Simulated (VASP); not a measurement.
The system is MnBr2.

```xyz
3
Lattice="0.0000 3.3435 3.3435 3.3435 0.0000 3.3435 3.3435 3.3435 0.0000" Properties=species:S:1:pos:R:3 pbc="T T T"
Mn    0.0000    0.0000    0.0000
Br    1.6717    1.6717    1.6717
Br    5.0152    5.0152    5.0152
```

The cell comes from a database or a generator and needn't be the stable form of this composition.

Base run:

| Quantity | Value |
| --- | --- |
| Program | VASP 6.6.1 |
| Functional | PBEsol |
| Potentials or basis | VASP PAW PBE potentials, release 64 (Mn_pv, Br) |
| Cutoff | 520 eV |
| k mesh | 5 × 5 × 5 |
| Occupations | gaussian, width 0.05 eV |
| Spin | collinear spin, ferromagnetic start |
| Starting moments | [4.0, 0.0, 0.0] μB |
| Hubbard terms | Mn d U = 4 eV |

Its results: band gap on the k mesh 1.45 eV, indirect (least direct gap 2.42 eV); pressure 0.9 GPa.

**Question.** The run is repeated on the same cell with these changes: spin from collinear spin, ferromagnetic start to no spin polarisation; further incar settings from ALGO = Normal; EDIFF = 1e-07; NBANDS = 24 to ALGO = Fast; EDIFF = 1e-07. What comes out?

**Answer.** Band gap on the k mesh none (metal or under the smearing width); pressure -7.6 GPa.

Caveats: the PAW data sets were made with another functional, which shifts forces and pressure a little; an odd mesh through Γ misses points on the zone boundary, where band edges often lie (some runs); an odd number of electrons without spin polarisation forces a metal (some runs); a magnetic or distorted state may lie lower (some runs); U without spin polarisation on a metal has little footing (some runs).

Time and hardware: of two timed runs behind this (PBEsol+U single point; inputs of 3 atoms), the shorter took 17 s of wall time and the longer 21 s, on one MPI rank of Intel Xeon 6975P-C (Granite Rapids). Launch command: `mpirun -np 1 vasp_std > vasp.out`. The hosts were shared with other jobs.
